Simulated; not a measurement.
# Zr and Pd on the sites of caesium chloride: ordering energies of Zr3PdSe4

All numbers below come from DFT PBE, scalar-relativistic, plane waves, PAW. Settings: cutoff 420 eV, Γ-centred meshes spaced at most about 0.3 Å⁻¹, and about 0.25 Å⁻¹ or finer for metals (2π included), Gaussian smearing. No spin polarisation.

Temperature and zero-point effects are left out. Each row is a relaxed arrangement of Zr and Pd on shared sites of the caesium chloride type. The column n gives the unlike atoms among the 6 nearest shared sites, averaged over those sites; energies count from the lowest row.

```csv
row,space group,source,atoms,n (of 6),V (Å³/atom),gap on mesh (eV),ΔE (meV/atom)
1,P4/mmm (No. 123),invented,8,1.00,18.98,0,94
2,I-43m (No. 217),invented,8,3.00,18.88,0,?
3,R-3m (No. 166),invented,8,3.00,18.76,0.09,0
```

The cell of row 2:

```yaml
crystal:
  lattice:
    - [-3.35485, 3.35485, 3.35485]
    - [3.35485, -3.35485, 3.35485]
    - [3.35485, 3.35485, -3.35485]
  atoms:
    - { symbol: Zr, position: [0.00000, 0.50000, 0.50000] }
    - { symbol: Zr, position: [0.50000, 0.00000, 0.50000] }
    - { symbol: Zr, position: [0.50000, 0.50000, 0.00000] }
    - { symbol: Pd, position: [0.00000, 0.00000, 0.00000] }
    - { symbol: Se, position: [0.44497, 0.00000, 0.00000] }
    - { symbol: Se, position: [0.00000, 0.44497, 0.00000] }
    - { symbol: Se, position: [0.00000, 0.00000, 0.44497] }
    - { symbol: Se, position: [0.55503, 0.55503, 0.55503] }
```

Question: Estimate the missing energy, and say where the row ranks.

Answer: 81 meV/atom, above row 3 and below row 1. The count n alone doesn't order these rows. Rows 2 and 3 share n and still differ by 81 meV/atom, so farther pairs, strain or a change of electronic state count too. Row 2: Zr is surrounded by 4 Se at 2.81 Å, 4 Se at 3.03 Å, 2 Pd at 3.35 Å and 4 Zr at 3.35 Å; Pd has 4 Se at 2.59 Å, 4 Se at 3.23 Å and 6 Zr at 3.35 Å; Se has 1 Pd at 2.59 Å, 3 Zr at 2.81 Å, 3 Zr at 3.03 Å, 1 Pd at 3.23 Å and 6 Se at 3.40 Å.

For metals, differences of a few meV/atom aren't resolved. Kohn–Sham gaps at this level usually fall short of measured ones. The one arrangement computed on the rock salt type lies 120 meV/atom higher than the lowest row. The lowest form computed is outside the table: P-6m2, 23 meV/atom below the lowest row. Only small cells were tried; in real samples the shared sites are often disordered. Some types were kept out of the candidates beforehand, so the set may lack a known form.

The ordering energy here depends on how the Zr–Pd contacts are arranged as well as on their number. In the I-43m cell, Se leaves the centre of its metal cube and moves towards one of two opposite Pd corners, giving Pd a tetrahedron of Se at 2.59 Å while the other four Se stay at 3.23 Å, too far for more than weak bonding. This fits a smaller Pd beside a larger, more electropositive Zr, but the same shift splits the Zr–Se contacts, which probably offsets part of the gain.

Selenide ions can't take up all the valence electrons of Zr, so occupied Zr d states and metal–metal bonding are expected. The R-3m order may accommodate these electrons better, as its smaller volume and slight gap suggest, though a gap of 0.09 eV on a mesh doesn't establish a semiconductor. Without a density of states or a bonding analysis, this electronic contribution can't be separated from strain. The energies compare arrangements of one composition and don't show stability against decomposition into binary selenides and Zr–Pd alloys.
